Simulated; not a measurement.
**Two states of FeSe2**

```yaml
crystal:
  lattice:
    - [4.86165, 0.02567, 0.00347]
    - [0.03090, 5.89481, 0.02617]
    - [0.00259, 0.01622, 3.64124]
  atoms:
    - { symbol: Fe, position: [0.98496, 0.98087, 0.95751] }
    - { symbol: Se, position: [0.53414, 0.49065, 0.54032] }
    - { symbol: Se, position: [0.20683, 0.36814, 0.00801] }
    - { symbol: Se, position: [0.80305, 0.63354, 0.02343] }
    - { symbol: Se, position: [0.71249, 0.13506, 0.50704] }
    - { symbol: Fe, position: [0.29307, 0.85444, 0.50206] }
```

Level: r2SCAN, with U_eff = 6.72 eV on Fe d (all-electron-ortho-atomic projectors); 500 eV; 4×3×5 Γ-centred mesh; fermi-dirac occupations (width 0.1 eV); the program, fixed geometry.

State A: Fe1 down, Fe6 up (collinear spin). State B: Fe1 up, Fe6 up (collinear spin).

Question: Which state is lower, and how do they differ?

Answer: State B is lower by 28.6 meV an atom at zero smearing; in free energy at this smearing B lies -27.2 meV an atom from A.

```tsv
state	free energy (meV/atom)	largest moment in a small sphere (μB)	net moment (μB/cell)	gap on mesh (eV)	pressure (GPa)	largest force (eV/Å)
A	27.2	3.62	1.46	metal	31.4	3.54
B	0.0	2.78	5.96	metal	29.1	3.35
```

Origin: a cell with a point defect, so it need not be a known compound. Caveats: the k mesh is coarse if the cell is a metal; atoms or cell far from equilibrium.

Timing: of two timed runs behind this (inputs of 6 atoms), the shorter needed 4.1 min of wall time and the longer 7.5 min, on one thread (processor not recorded). The program was a development build.
